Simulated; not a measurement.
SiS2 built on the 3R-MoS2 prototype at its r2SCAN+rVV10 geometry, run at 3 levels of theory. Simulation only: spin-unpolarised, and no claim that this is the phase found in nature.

The LDA input:
```yaml
crystal:
  lattice:
    - [1.6132639464, 0.9314183738, 6.0099436721]
    - [-1.6132639464, 0.9314183738, 6.0099436721]
    - [0.0, -1.8628367475, 6.0099436721]
  atoms:
    - { symbol: Si, position: [-1.024e-07, -1.024e-07, -1.024e-07] }
    - { symbol: S, position: [0.4136392391, 0.4136392391, 0.4136392391] }
    - { symbol: S, position: [0.2530275299, 0.2530275299, 0.2530275299] }
kpoints:
  mp_grid: { grid: [10, 10, 10] }
  band_path:
    path:
      - [0.0, 0.0, 0.0]
      - [-0.5, -0.5, -0.5]
      - [-0.5, -0.1826791076, -0.8173208924]
      - [-0.1826791076, 0.1826791076, -0.5]
      - [0.0, 0.0, -0.5]
      - [0.0, 0.3413395538, -0.3413395538]
      - [-0.3413395538, 0.0, -0.6586604462]
      - [-0.5, 0.0, -0.5]
      - [0.203125, 0.203125, -0.3125]
      - [0.2, 0.2, -0.3]
    npoints: 1
hamiltonian:
  xc: lda
scf:
  occupations: { method: fermi_dirac, width: 0.02 }
  n_extra_bands: 4
output:
  forces: true
  stress: true
  eigenvalues: true
  write_density: true
  write_potential: true
  elf: true
  volumetric_format: npy
```

Main results, then, where recorded, the levels near the gap in eV from the Fermi energy (columns number the bands from 0), one row a point of the path (Γ, T, H₂, H₀, L, S₀, S₂, F, (0.203, 0.203, -0.312), (0.200, 0.200, -0.300)):
```
Crystal: 3 atoms, lattice volume = 54.184 Å³
Symmetry: 6 space group operations
Space group: R3m (ITA 160)
```
```
Basis set: ecut = 420 eV, 1059 PW (Γ), FFT grids on a1−a2, a2, −a2+a3
k-points: 116 of 1000 (time reversal used)
SCF 1 converged in 6 iterations: F = -2348.252214 eV  dr2 = 3.95e-8
Free energy (F): -2348.252214 eV
Internal energy: -2348.251710 eV  (E = F + TS)
E sigma→0 (E₀):  -2348.251962 eV
Entropy (-TS):   -0.000504 eV (-0.168 meV/atom)
Fermi energy:    7.123578 eV
--- Forces (eV/Å), atoms counted from 1 ---
  atom   1  Si      0.00000      0.00000      0.00009
  atom   2  S       0.00000      0.00000      0.04681
  atom   3  S       0.00000      0.00000    -0.04690
--- Stress (GPa, compression-positive) ---
       -2.959787       0.000000       0.000000
        0.000000      -2.959787       0.000000
        0.000000       0.000000      -1.427096
  P = ⅓ Tr σ = -2.4489 GPa (-24.489 kbar)
```
```tsv
band_4	band_5	band_6	band_7	band_8	band_9	band_10
-1.541	-1.449	-0.081	-0.081	1.497	3.810	3.810
-1.590	-1.590	0.013	0.013	2.139	3.771	3.771
-5.535	-4.494	-3.960	-0.891	1.255	2.125	5.936
-5.535	-4.494	-3.960	-0.891	1.255	2.125	5.936
-5.088	-3.450	-1.551	-1.037	0.150	1.248	3.946
-5.539	-4.490	-4.025	-0.851	1.219	2.214	5.801
-5.539	-4.490	-4.025	-0.851	1.219	2.214	5.801
-4.682	-3.534	-1.483	-1.344	0.343	1.534	3.666
-4.979	-3.477	-1.478	-1.032	-0.037	1.306	3.906
-5.022	-3.481	-1.480	-0.956	-0.029	1.320	3.890
```

LDA gives no gap: the lowest nominally empty band dips 0.05 eV below the top of the last filled one (its bottom at k = (0.203, 0.203, -0.312), the top at T), so the cell is a metal or semimetal at this level.

r2SCAN. Against the first input these blocks differ (the band path and keys that only write files left aside):
```yaml
hamiltonian:
  xc: r2scan
```

```
Basis set: ecut = 500 eV, 1383 PW (Γ), FFT grids on a1−a3, a2−a3, a3
k-points: 116 of 1000 (time reversal used)
SCF 1 converged in 7 iterations: F = -2451.074415 eV  dr2 = 5.53e-8
Free energy (F): -2451.074415 eV
Fermi energy:    7.344629 eV
--- Forces (eV/Å), atoms counted from 1 ---
  atom   1  Si      0.00000      0.00000    -0.00051
  atom   2  S       0.00000      0.00000    -0.05922
  atom   3  S       0.00000      0.00000      0.05978
--- Stress (GPa, compression-positive) ---
        0.734055       0.000000       0.000000
        0.000000       0.734055       0.000000
        0.000000       0.000000       0.785476
  P = ⅓ Tr σ = 0.7512 GPa (7.512 kbar)
```
```tsv
band_4	band_5	band_6	band_7	band_8	band_9	band_10
-1.821	-1.710	-0.274	-0.274	1.995	4.062	4.062
-1.871	-1.871	-0.177	-0.177	2.595	4.021	4.021
-5.912	-4.843	-4.246	-1.096	1.486	2.389	6.336
-5.912	-4.843	-4.246	-1.096	1.486	2.389	6.336
-5.444	-3.801	-1.807	-1.154	0.279	1.528	4.313
-5.917	-4.842	-4.307	-1.054	1.453	2.470	6.216
-5.917	-4.842	-4.307	-1.054	1.453	2.470	6.216
-5.025	-3.886	-1.673	-1.600	0.550	1.802	4.017
-5.327	-3.828	-1.733	-1.231	0.171	1.589	4.272
-5.370	-3.832	-1.735	-1.158	0.181	1.602	4.255
```

r2SCAN gives an indirect gap of 0.35 eV, from T to k = (0.203, 0.203, -0.312); the least direct gap is 1.34 eV at k = (0.200, 0.200, -0.300). With the atoms held, the mean pressure is +0.75 GPa (compression positive).

**Question.** Another run on the same cell gave
```
Basis set: ecut = 420 eV, 1059 PW (Γ), FFT grids on a1−a2, a2, −a2+a3
k-points: 32 of 216 (time reversal used)
SCF 1 converged in 8 iterations: F = -2440.153122 eV  dr2 = 1.47e-10
SCF 2 stopped early in 7 iterations: F = -2441.608263 eV  dr2 = 1.62e-6
hybrid outer 1: dexx = +7.444e-3 eV, tail = 4.66e-6 eV
SCF 3 converged in 5 iterations: F = -2441.608238 eV  dr2 = 2.53e-10
hybrid outer 2: dexx = +9.961e-8 eV, tail = 1.29e-9 eV, Δε = 6.90e-4 eV, ΔF = 3.30e-3 eV/Å
Free energy (F): -2441.608238 eV
Fermi energy:    7.266359 eV
--- Forces (eV/Å), atoms counted from 1 ---
  atom   1  Si      0.00000      0.00000      0.00117
  atom   2  S       0.00000      0.00000    -0.32775
  atom   3  S       0.00000      0.00000      0.32659
--- Stress (GPa, compression-positive) ---
       -0.798295       0.000000       0.000000
        0.000000      -0.798295       0.000000
        0.000000       0.000000      -0.700649
  P = ⅓ Tr σ = -0.7657 GPa (-7.657 kbar)
```
```tsv
band_4	band_5	band_6	band_7	band_8	band_9	band_10
-2.101	-2.101	-0.482	-0.482	2.159	4.487	4.487
-2.154	-2.154	-0.382	-0.382	2.815	4.445	4.445
-6.441	-5.366	-4.684	-1.430	1.794	2.691	6.802
-6.441	-5.366	-4.684	-1.430	1.794	2.691	6.802
-6.010	-4.178	-2.086	-1.435	0.459	1.702	4.631
-6.447	-5.365	-4.749	-1.384	1.757	2.779	6.654
-6.447	-5.365	-4.749	-1.384	1.757	2.779	6.654
-5.564	-4.269	-2.030	-1.870	0.769	2.011	4.343
-5.889	-4.207	-2.009	-1.570	0.393	1.772	4.588
-5.935	-4.211	-2.011	-1.493	0.402	1.787	4.572
```
Which level of theory and mesh gave it?

**Answer.** It is HSE06, judged by the exchange loop and the size of the gap (a near hybrid could fit too), on 6×6×6; the blocks that differ from the first input, but for the band path:
```yaml
kpoints:
  mp_grid: { grid: [6, 6, 6] }
hamiltonian:
  xc: hse06
```
HSE06 gives an indirect gap of 0.77 eV, from T to k = (0.203, 0.203, -0.312); the least direct gap is 1.85 eV at k = (1/6, 1/6, -1/3). The mean pressure at these positions is -0.8 GPa, compression counted positive. The stress of a hybrid is loosely converged here.

Small level splittings and stresses of the hybrids carry the error of their coarser meshes.

Totals of different functionals can't be compared.

Time and hardware: 6 timed runs behind this (inputs of 3 atoms) needed 12 s to 10 min of wall time each (median 80 s), on 2 threads (processor not recorded). Among them: LDA single point, 12 s; r2SCAN single point, 35 s; r2SCAN+rVV10 relaxation, 4 min; HSE06 single point, 10 min. Launch command: `dft run input.yaml --threads 2 --pin off --max-ram 2211MiB --backend cpu --events-out ev --progress --plain --runs-dir out`. The times give a sense of scale, and aren't a controlled comparison. The program was a development build.
